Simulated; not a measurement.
**ZrH5: a bulk modulus from differences**

The cell was found from a proposed guess, not taken from experiment.

Computed with DFT PBE, scalar-relativistic, plane waves, PAW. The final run on the 12-atom cell used 420 eV, a Γ-centred 12×12×2 mesh, 0.10 eV smearing and no spin polarisation.

```cif
data_structure
_symmetry_space_group_name_H-M 'P-3m1'
_symmetry_Int_Tables_number 164
_cell_length_a 3.2134
_cell_length_b 3.2134
_cell_length_c 17.4736
_cell_angle_alpha 90.000
_cell_angle_beta 90.000
_cell_angle_gamma 120.000
_cell_volume 156.26
loop_
_atom_site_label
_atom_site_type_symbol
_atom_site_symmetry_multiplicity
_atom_site_Wyckoff_symbol
_atom_site_fract_x
_atom_site_fract_y
_atom_site_fract_z
_atom_site_occupancy
Zr1 Zr 2 d 0.33333 0.66667 0.08486 1
H1 H 2 d 0.66667 0.33333 0.68787 1
H2 H 2 d 0.66667 0.33333 0.64496 1
H3 H 2 c 0.00000 0.00000 0.47855 1
H4 H 2 d 0.33333 0.66667 0.96535 1
H5 H 2 c 0.00000 0.00000 0.14138 1
```

The cell was set to several volumes, with shape and atoms relaxed at each where symmetry leaves them free. Pressure is positive in compression, and energies count from the lowest row. No row has a gap on its mesh.

| row | V (Å³/atom) | P (GPa) | ΔE (meV/atom) |
| --- | --- | --- | --- |
| 1 | 11.459 | 0.48 | 1.8 |
| 2 | 11.850 | ? | ? |
| 3 | 12.240 | 0.18 | 0.4 |
| 4 | 12.631 | 0.09 | 0.1 |
| 5 | 13.022 | 0.01 | 0.0 |
| 6 | 13.412 | -0.03 | 0.0 |
| 7 | 13.803 | -0.05 | 0.1 |
| 8 | 14.324 | -0.07 | 0.2 |

Question: Find B = −V·ΔP/ΔV from rows 4 and 6 and from rows 1 and 3, and from the two its slope B′ and its value B0 at zero pressure.

Answer: Rows 4 and 6 give −(12.631 + 13.412)/2 × (-0.03 − (0.09))/(13.412 − 12.631) = 2.0 GPa at a mean pressure of 0.03 GPa. Rows 1 and 3 give −(11.459 + 12.240)/2 × (0.18 − (0.48))/(12.240 − 11.459) = 4.6 GPa at a mean pressure of 0.33 GPa. So B′ = (4.6 − 2.0)/(0.33 − (0.03)) = 8.67 and B0 = 2.0 − 8.67 × (0.03) = 1.7 GPa. A third-order Birch–Murnaghan fit to all the energies gives B0 = 1.3 GPa and B′ = 16.7.

Question: Estimate the pressure and energy of row 2.

Answer: From row 5, V0 = 13.022 × (1 + (0.01)/1.7) = 13.099 Å³/atom. Murnaghan's form P = (B0/B′)·[(V0/V)^B′ − 1] gives (1.7/8.67) × [(13.099/11.850)^8.67 − 1] = 0.27 GPa; the computed pressure is 0.30 GPa, so the estimate is off by -0.03 GPa. The work of compression from row 3, with the mean of the two pressures, gives ΔE = 0.4 + (0.27 + 0.18)/2 × (12.240 − 11.850)/160.2 × 1000 = 0.9 meV/atom (1 eV/Å³ = 160.2 GPa); the computed value is 0.9 meV/atom.

No dispersion correction is applied, so the spacing and binding between layers, chains or molecules are poorly described. All volumes keep the k mesh of the relaxed cell. A later test with randomly moved atoms came back to the same energy, though modes that don't fit the test's cell weren't probed.

Wall-clock times with 12 atoms in the input, where recorded: PBE cell relaxation (2 runs), 45 to 84 s each; PBE fixed-volume relaxation (7 runs), 68 s to 1.8 min each. They ran on one thread of Intel Xeon at 2.5 GHz (Skylake/Cascade Lake). Launch command: `dft run input.yaml --threads 1 --pin off --max-ram 2560MiB --backend cpu --events-out ev --progress --plain --runs-dir out`. Each time covers all that its run computed. The hosts were shared, so the times are rough. The program was a development build.
